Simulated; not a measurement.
System: TlCl (CsCl type, first atom moved by 0.06 Å along [111]), 2 atoms in the cell.

```
CELL_PARAMETERS angstrom
3.90000 0.00000 0.00000
0.00000 3.90000 0.00000
0.00000 0.00000 3.90000
ATOMIC_POSITIONS crystal
Tl 0.00888 0.00888 0.00888
Cl 0.50000 0.50000 0.50000
```

Code and potentials: built-in PAW hard set, 700 eV. Settings: k-mesh 4×4×4 Γ-centred; Fermi–Dirac smearing of 0.05 eV; no spin polarisation; no spin–orbit coupling. For HSE06: exchange singularity: Wigner-Seitz.

One run gave:

- Pressure: 0.09 GPa
- Gap on the mesh: 2.20 eV

(1) Which level of theory was it?
A. PBE
B. HSE06

## Answers

(1) A. All runs:

```csv
level,pressure (GPa),gap (eV)
PBE,0.09,2.20
HSE06,-0.20,3.00
```

Where the force pushes the moved atom further off its site, the soft mode may be real or faked by the k-mesh. A gap read on the mesh is an upper bound of this method's gap, since the mesh can miss a band edge. The k-mesh is modest, so these values aren't fully converged in k. Spin–orbit coupling is left out; with heavy elements it can shift the gap and split levels by tenths of an eV. Potentials made with PBE were used with another functional (at least in: built-in PAW hard set, 700 eV (HSE06)). Semilocal functionals give gaps that mostly lie well below measured ones.

Time and hardware: one of the runs behind this (2 atoms in its input), needed 3.1 s of wall time on one thread (processor not recorded). The command was `dft run input.yaml --threads 1`. The host was shared with other jobs. The program was a development build.
